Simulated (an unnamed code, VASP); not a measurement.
**Bi2H3: VASP beside the unnamed code**

Contents of INCAR:

```
PREC = Accurate
ENCUT = 600
EDIFF = 1E-6
ISMEAR = 0
SIGMA = 0.1
LREAL = False
LASPH = True
NELM = 100
ALGO = Normal
ISIF = 3
LWAVE = False
LCHARG = False
GGA = PE
IBRION = 2
NSW = 100
EDIFFG = -0.01
```

The input KPOINTS:

```
regular mesh
0
Gamma
  10 10 10
```

Contents of POSCAR:

```
Bi2H3
1.0
    4.3165551713      0.0000000000      0.0000000000
    0.0000000000      4.3165551713      0.0000000000
    0.0000000000      0.0000000000      4.3165551713
Bi H
2 3
Direct
    0.5000000000      0.5000000000      0.5000000000
    0.0000000000      0.0000000000      0.0000000000
    0.0000000000      0.5000000000      0.5000000000
    0.5000000000      0.0000000000      0.5000000000
    0.5000000000      0.5000000000      0.0000000000
```

Input for the unnamed code:

```yaml
crystal:
  lattice:
    - [4.3165551713, 0.0, 0.0]
    - [0.0, 4.3165551713, 0.0]
    - [0.0, 0.0, 4.3165551713]
  atoms:
    - { symbol: Bi, position: [0.5, 0.5, 0.5] }
    - { symbol: Bi, position: [0.0, 0.0, 0.0] }
    - { symbol: H, position: [0.0, 0.5, 0.5] }
    - { symbol: H, position: [0.5, 0.0, 0.5] }
    - { symbol: H, position: [0.5, 0.5, 0.0] }
basis:
  ecutwfc: 420
kpoints:
  mp_grid: { grid: [10, 10, 10] }
hamiltonian:
  xc: pbe
scf:
  occupations: { method: gaussian, width: 0.1 }
output:
  forces: true
  stress: true
  eigenvalues: true
  write_density: true
  write_potential: true
  elf: true
  volumetric_format: npy
relax:
  adjacent_minimum: "off"
  f_tol: 0.01
  max_steps: 80
  cell: { stress_tol: 0.05 }
```

Alike in both runs: task relaxation of cell and atoms; functional PBE; k mesh 10 × 10 × 10; occupations gaussian, width 0.1 eV; no spin polarisation.

|  | VASP | unnamed code |
| --- | --- | --- |
| version | VASP 6.6.1 | unnamed code |
| potentials or method | VASP PAW PBE potentials, release 64 (Bi_d, H) | scalar-relativistic, plane waves, PAW |
| plane-wave cutoff (eV) | 600 | 420 |
| valence electrons in the cell | 33 | 33 |

|  | VASP | unnamed code | unnamed code less VASP |
| --- | --- | --- | --- |
| gap on the k mesh at the Fermi level, each at its own relaxed structure (eV) | none | none | - |
| relaxed volume (Å³/atom) | 15.89 | 15.89 | +0.003 |
| relaxed cell length with the largest relative difference (Å) | 4.299 | 4.299 | +0.0003 |

A gap of «none» marks a metal or a gap that the smearing closes.

Caveats: spin-orbit coupling is left out, which moves the levels of the heavy elements.

Run times:

|  | VASP | unnamed code |
| --- | --- | --- |
| wall time | not given | 23 s |
| run on | 1 core | 1 thread |
| processor | Intel Xeon Platinum 8488C (Sapphire Rapids) | Arm Neoverse V1 |
| launch command | `mpirun -np 1 vasp_std > vasp.out` | `dft run input.yaml --threads 1 --pin off --max-ram 2048MiB --backend cpu --events-out ev --progress --plain --runs-dir out` |

Each run was timed once on a shared host, so it is rough. The unnamed code's time covers its whole relaxation, of 4 steps. The unnamed code was a development build.
